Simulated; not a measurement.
**ZnAs and SnAs: one element swapped**

```
Zn As
1.0
     0.00000    2.65831    2.65831
     2.65831    0.00000    2.65831
     2.65831    2.65831    0.00000
Zn As
1 1
Direct
  0.50000 0.50000 0.50000
  0.00000 0.00000 0.00000
```

All energies were calculated with an electronic-structure code (r2SCAN; 500 eV; 11×11×11 Γ-centred mesh; fermi-dirac occupations of width 0.100 eV). Spin: none. Single points at fixed atoms.

Now every Zn is replaced by Sn on the same fractional sites, and the cell goes from 18.79 to 24.52 Å³ an atom (a = 4.109 Å, b = 4.109 Å, c = 4.109 Å, α = 60.00°, β = 60.00°, γ = 60.00°; 10×10×10 Γ-centred mesh, fermi-dirac occupations of width 0.100 eV).

Q: What changes?

A: The runs give:

```
                  quantity   ZnAs    SnAs
            pressure (GPa)   -3.7    -2.1
formation energy (eV/atom)  0.077  -0.040
```

Mean Bader charges in e: Zn +0.56 becomes Sn +0.74; As -0.56 → -0.74. Sn is more electronegative than Zn (Pauling 1.96 against 1.65); its site ends 0.18 e more positive, though valence and size count here beside electronegativity; the As atoms balance it. Neither shows a clear gap on its mesh. At these unrelaxed cells the formation energy of SnAs is the lower, by 0.12 eV an atom.

Origins: ZnAs, a known structure type with other elements put in, at an estimated volume; SnAs, a known structure type with other elements put in, at an estimated volume. An invented cell need not be a known compound.

Caveats: atoms and cells are not relaxed; pressure is positive in compression; a dash marks a value that doesn't apply or isn't given.

Cost: of two timed runs behind this (inputs of 2 atoms), the shorter needed 13 s of wall time and the longer 26 s, on one thread (processor not recorded). The program was a development build.
